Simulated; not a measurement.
Theory: DFT PBE, scalar-relativistic, plane waves, PAW. Settings: cutoff 420 eV, Γ-centred meshes spaced at most about 0.3 Å⁻¹, and about 0.25 Å⁻¹ or finer for metals (2π included), Gaussian smearing. No spin polarisation.

These are static total energies at zero pressure.

Two relaxed structures of Ti3Ge4:

A.

Space group Immm (No. 71). a = 3.558 Å, b = 3.677 Å, c = 18.442 Å, α = 90.00°, β = 90.00°, γ = 90.00°
```json
{"atom": "Ti", "site": "4i", "symmetry": "mm2", "x": "0.5000", "y": "0.5000", "z": "0.6811"}
{"atom": "Ti", "site": "2b", "symmetry": "mmm", "x": "0.5000", "y": "0.0000", "z": "0.0000"}
{"atom": "Ge", "site": "4j", "symmetry": "mm2", "x": "0.5000", "y": "0.0000", "z": "0.5680"}
{"atom": "Ge", "site": "4i", "symmetry": "mm2", "x": "0.5000", "y": "0.5000", "z": "0.8241"}
```

B.

Space group I4/mmm (No. 139). a = 3.417 Å, b = 3.417 Å, c = 19.510 Å, α = 90.00°, β = 90.00°, γ = 90.00°
```
atom  site  symmetry       x       y       z
  Ti    4e       4mm  0.0000  0.0000  0.1405
  Ti    2a     4/mmm  0.0000  0.0000  0.0000
  Ge    4e       4mm  0.5000  0.5000  0.2126
  Ge    4e       4mm  0.5000  0.5000  0.0714
```

Question: Which form is favoured at zero pressure, and by what margin per atom?

Answer: B is lower, by 44 meV/atom. A has space group Immm (No. 71), 17.2 Å³/atom and no gap on its mesh; B has space group I4/mmm (No. 139), 16.3 Å³/atom and no gap. Counting Ge atoms around Ti (those within 1.25 times the shortest such distance or 1.15 times the sum of covalent radii, 1.27 where that leaves under three; a slash parts the counts of unlike sites), A has Ti 7/8 and B has Ti 8/9. A holds Ge–Ge pairs (shortest 2.51 Å); in B the shortest Ge–Ge distance is 2.76 Å, near bonding range too. The denser one is the lower, and pressure would at first widen the difference. In A, Ti on a site of symmetry mm2 is surrounded by 7 Ge at 2.56–2.78 Å; Ti on a site of symmetry mmm is surrounded by 8 Ge at 2.85 Å; Ge on its first site has 1 Ge at 2.51 Å, 2 Ge at 2.67 Å and 6 Ti at 2.78–2.85 Å; 1 more site not described. In B, Ti on a site of symmetry 4mm has 1 Ti at 2.74 Å, 9 Ge at 2.77–2.87 Å and 4 Ti at 3.42 Å; Ti on a site of symmetry 4/mmm has 2 Ti at 2.74 Å, 8 Ge at 2.79 Å and 4 Ti at 3.42 Å; Ge on its first site is surrounded by 5 Ge at 2.76–2.82 Å, 5 Ti at 2.80–2.87 Å and 4 Ge at 3.42 Å; 1 more site not described. Both come from invented guesses.

Cells relaxed within their symmetry can be saddle points.
